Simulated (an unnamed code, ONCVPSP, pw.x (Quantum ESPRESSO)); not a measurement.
## From atom to crystal: ONCV potential for copper

* Element: Cu (Z = 29)
* Generator: ONCVPSP 4.0.1.1 (patched build)
* Type: optimised norm-conserving Vanderbilt (ONCV)
* Functional: PBE
* Relativity: scalar-relativistic
* Frozen core: [Ne]
* Valence charge: 19
* Reference configuration: 3s2 3p6 3d9 (charge +2)
* Partial waves: 3s: rc 0.95 bohr, ncon 3, nbas 7, qcut 11.4 1/bohr, 2 projectors, debl 3.2 Ha; 3p: rc 0.85 bohr, ncon 4, nbas 8, qcut 12.7 1/bohr, 1 projector; 3d: rc 1.50 bohr, ncon 4, nbas 8, qcut 11.2 1/bohr, 2 projectors, debl 3.4 Ha
* Local potential: polynomial inside 0.70 bohr (lpopt 5, dvloc0 1 Ha)
* Core correction: Teter function, fcfact 5, rcfact 1.6

In the s channel the program set the typed energies aside and used -5.155, 0.250 Ha.

Atomic tests: cutoffs needed: 51 Ha and 73 Ha (the cutoffs (Ha) at which the residual kinetic energy of the hardest occupied pseudo-wave falls to 1 and 0.1 mHa per electron); ghost test: no bound ghost flagged; no localised positive-energy state flagged; largest excitation error: -190 meV (all-electron minus pseudo) for 3s2 3p5 3d10 4s1, out of 4 test configurations.

Crystal test: bcc Cu in pw.x 7.5, no spin, 16³ k-points, Fermi–Dirac smearing 0.01 Ry, cutoffs 170/680 Ry. The reference is all-electron LAPW (unnamed code) with the same functional, mesh and smearing; V0 and B0 come from Birch–Murnaghan fits to the pressures at five volumes. Errors are pseudo minus all-electron; Δ is the rms difference of the E(V) curves that follow from these fits, minima aligned, over ±6 % about the mean V0. Mesh and smearing are coarse, so the numbers serve the comparison and aren't converged zero-temperature values; the lattice is a test structure that the element need not adopt.

All-electron: a0 = 2.885 Å (V0 = 12.01 Å³/atom), B0 = 138.4 GPa.

Problem. How far does the potential miss the all-electron equation of state?

Solution. mean pressure error (GPa): -0.97; a0 (Å): 2.879; a0 error (%): -0.23; B0 error (%): +3.0; Δ (meV/atom): 2.5.

```json
{"V (Å³/atom)": "11.418", "P all-electron (GPa)": "7.97", "P pseudo (GPa)": "6.94"}
{"V (Å³/atom)": "11.719", "P all-electron (GPa)": "3.63", "P pseudo (GPa)": "2.65"}
{"V (Å³/atom)": "12.019", "P all-electron (GPa)": "-0.10", "P pseudo (GPa)": "-1.07"}
{"V (Å³/atom)": "12.319", "P all-electron (GPa)": "-3.30", "P pseudo (GPa)": "-4.25"}
{"V (Å³/atom)": "12.620", "P all-electron (GPa)": "-6.04", "P pseudo (GPa)": "-6.97"}
```

Problem. At the middle volume, how do free energy and pressure move when the wave cutoff is lowered (ecutrho kept at four times it)?

Solution.

| cutoff (Ry) | shift of F (meV/atom) | shift of P (GPa) |
| --- | --- | --- |
| 76 | +5613.4 | -452.41 |
| 102 | +175.4 | -19.92 |
| 136 | +18.5 | -1.11 |

The run at the middle volume (145 k-points, 20 iterations) took about 1.7 min on one core of a shared host (Intel(R) Xeon(R) 6975P-C, 192 threads, 378 GiB, load 60).
